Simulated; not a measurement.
# BN: a single-point run

Aim: a sound single-point run of BN. The structure is shown as the input types it. The cell is built on a prototype (rocksalt) and needn't be the phase found in nature.

Computed with an electronic-structure code (density functional or hybrid calculation with the settings of its input, plane waves (as first typed), unless a step's input says otherwise).

4 further runs of the same task are left out: 4 that didn't finish.

## (1) The system as given

The structure is cubic, space group Fm-3m (No. 225). The conventional cell has a = 3.492 Å, b = 3.492 Å, c = 3.492 Å, α = 90.00°, β = 90.00°, γ = 90.00°. B (site symmetry m-3m) is surrounded by 6 N at 1.75 Å. N (site symmetry m-3m) has 6 B at 1.75 Å as nearest neighbours.

Structure file:

```
B N
1.0
     0.00000    1.74583    1.74583
     1.74583    0.00000    1.74583
     1.74583    1.74583    0.00000
B N
1 1
Direct
  0.00000 0.00000 0.00000
  0.50000 0.50000 0.50000
```

## (2) Running it

input.yaml reads:

```yaml
crystal:
  lattice:
    - [0.0, 1.745825935, 1.745825935]
    - [1.745825935, 0.0, 1.745825935]
    - [1.745825935, 1.745825935, 0.0]
  atoms:
    - { symbol: B, position: [0.0, 0.0, 0.0] }
    - { symbol: "N", position: [0.5, 0.5, 0.5] }
kpoints:
  mp_grid: { grid: [8, 8, 8] }
hamiltonian:
  xc: pbe
scf:
  occupations: { method: fixed }
  n_extra_bands: 4
  max_iter: 75
output:
  forces: true
  stress: true
  eigenvalues: true
basis:
  ecutwfc: 160
```

Run with:

```bash
$ dft run input.yaml --threads 4 --pin off --max-ram 3686MiB --backend cpu --events-out ev --progress --plain --runs-dir out
```

Q: Will this input give a usable result? If not, why, and what should change?

The program finished normally, with warnings (cutoff below recommended, metallic iterate). It gives a pressure of 77 GPa, which is large; a structure far from rest gives such values too, whatever the setting.

Look at the input: basis.ecutwfc is 160. The basis cutoff is far too low: the plane waves can't represent the orbitals near the cores. The potentials' recommended cutoff is 420 eV.

Run again and compare: delete basis.ecutwfc (the default then holds).

Of two timed runs behind this (inputs of 2 atoms), the shorter needed 0.17 s of wall time and the longer 0.23 s, on 4 threads of Arm Neoverse V1. Of these: PBE single point, 0.23 s. The hosts were shared, and the program was a development build.
